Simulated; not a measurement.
Below is a relaxed structure of Zn4S3O. The cell was found from a structure generator's guess, not taken from experiment.

Level of theory: DFT PBE, scalar-relativistic, plane waves, PAW. Cutoff 420 eV, Γ-centred mesh, Gaussian smearing, no spin polarisation.

```
Zn S O
1.0
     3.73168    0.00000    0.00000
     0.00000    3.73168    0.00000
     0.00000    0.00000   10.26985
Zn S O
4 3 1
Direct
  0.50000 0.00000 0.59096
  0.00000 0.50000 0.86285
  0.50000 0.00000 0.13715
  0.00000 0.50000 0.40904
  0.00000 0.00000 0.72663
  0.50000 0.50000 0.00000
  0.00000 0.00000 0.27337
  0.50000 0.50000 0.50000
```

The zero of energy is the elements' standard structures at the same level (O₂ as a molecule); no fitted shifts are applied.

**Question.** What space group does it have?

**Answer.** P-4m2 (No. 115), with S and O ordered on zinc blende sites. Conventional cell: a = 3.732 Å, c = 10.270 Å. Zn on its first site is surrounded by 2 O at 2.09 Å and 2 S at 2.33 Å; around Zn on its second site lie 4 S at 2.33–2.34 Å; S on a site of symmetry 2mm is surrounded by 4 Zn at 2.33 Å; around O lie 4 Zn at 2.09 Å; 1 more site not described.

**Question.** How far does it lie from the elements in energy?

**Answer.** −0.910 eV/atom. A negative formation energy is needed for stability but isn't enough: competing phases decide.

**Question.** Is it a metal?

**Answer.** No, the gap on the 8×8×4 mesh is 1.35 eV.

The last run used an 8×8×4 mesh (in the run's order of axes) for its 8-atom cell and Gaussian smearing of 0.02 eV. Kohn–Sham gaps at this level usually fall short of measured ones. The reference form of S is held partly by dispersion forces, which this level lacks. A later test with randomly moved atoms came back to the same energy, though modes that don't fit the test's cell weren't probed.

Wall time of the runs with 8 atoms in the input, where recorded: PBE single point, 3.3 s; PBE cell relaxation (2 runs), 19 to 33 s each. They ran on one thread of AMD EPYC 9R45 (Zen 5). Launch command: `dft run input.yaml --threads 1 --pin off --max-ram 2560MiB --backend cpu --events-out ev --progress --plain --runs-dir out`. This isn't a like-for-like benchmark. The hosts were shared with other jobs. The program was a development build.
